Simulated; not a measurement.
The calculation used DFT PBE, scalar-relativistic, plane waves, PAW. All cells share a 420 eV cutoff and Γ-centred k meshes spaced at most about 0.3 Å⁻¹ (about 0.25 or finer for metals, 2π included). No spin polarisation.

These are static total energies at zero pressure.

**Question.** Which of these relaxed structures of Sb₃Pb is the lowest in energy?
A.

```xyz
4
Lattice="4.8768 0.0000 0.0000 0.0000 4.8768 0.0000 0.0000 0.0000 4.8768" Properties=species:S:1:pos:R:3 pbc="T T T"
Sb    0.0000    2.4384    2.4384
Sb    2.4384    0.0000    2.4384
Sb    2.4384    2.4384    0.0000
Pb    0.0000    0.0000    0.0000
```

B.

```xyz
8
Lattice="6.7701 0.0000 0.0000 -3.3850 5.8631 0.0000 0.0000 0.0000 5.8224" Properties=species:S:1:pos:R:3 pbc="T T T"
Sb    1.6396    0.9466    4.3668
Sb    5.1305    0.9466    4.3668
Sb    3.3850    3.9699    4.3668
Sb    1.7455    4.9165    1.4556
Sb   -1.7455    4.9165    1.4556
Sb    0.0000    1.8932    1.4556
Pb    3.3850    1.9544    1.4556
Pb    0.0000    3.9087    4.3668
```

**Answer.** B. The other, A, lies 30 meV/atom higher. Forms: B Ni3Sn (D0_19) type, P6_3/mmc; A Cu3Au (L1_2) type, Pm-3m. Counting Sb atoms around Pb (those within 1.25 times the shortest such distance or 1.15 times the sum of covalent radii; the shortest distance is added where it is long for a bond): B has Pb 12 from 3.4 Å; A has Pb 12 from 3.4 Å. Origin: A, invented; B, reached from a Materials Project cell. The lowest form computed isn't among them: it has space group Im-3m (No. 229), 31.2 Å³/atom and lies 118 meV/atom below the best shown. Even the lowest of the cells shown lies +0.18 eV/atom against the elements.

Spin–orbit coupling, which can matter for Pb and Sb, is left out. Cells relaxed within their symmetry can be saddle points. Some structure types and database cells were kept out of the candidates from the start, so a known form may be missing.
